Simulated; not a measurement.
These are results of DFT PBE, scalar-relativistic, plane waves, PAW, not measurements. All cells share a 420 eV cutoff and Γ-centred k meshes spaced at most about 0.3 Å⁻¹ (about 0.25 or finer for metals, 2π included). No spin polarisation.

Temperature and zero-point effects are left out.

Two forms of Ge₅S were relaxed alike.

A. Space group I4/mmm (No. 139), tetragonal, a = 5.762 Å, c = 7.793 Å. Ge on a site of symmetry 2/m is surrounded by 2 S at 2.82 Å and 6 Ge at 2.82–2.88 Å; Ge on a site of symmetry 4/mmm is surrounded by 8 Ge at 2.82 Å; S has 8 Ge at 2.82 Å.

B. Space group P-6m2 (No. 187), hexagonal, a = 3.769 Å, c = 10.076 Å. Ge on a site of symmetry 3m has 6 Ge at 2.67–2.81 Å and 1 Ge at 3.09 Å; Ge on a site of symmetry -6m2 is surrounded by 6 Ge at 2.67 Å; Ge on a second site of symmetry 3m has 3 S at 2.77 Å and 3 Ge at 2.81 Å; around S lie 6 Ge at 2.77 Å.

Question: Which would you expect to be lower, and how large is the difference?

Answer: B is lower, by 44 meV/atom. A has space group I4/mmm (No. 139), 21.6 Å³/atom and no gap on its mesh; B has space group P-6m2 (No. 187), 20.7 Å³/atom and no gap. Counting Ge atoms around S (those within 1.25 times the shortest such distance or 1.15 times the sum of covalent radii, 1.27 where that leaves under three; the shortest distance is added where it exceeds 1.18 times the sum of covalent radii), A has S 8 from 2.8 Å and B has S 6 from 2.8 Å. The denser one is the lower, and pressure would at first widen the difference. Even the lower one lies +0.25 eV/atom against the reference forms of the elements (uncorrected), so neither is stable at this level. Both come from invented guesses.

Cells relaxed within their symmetry can be saddle points.
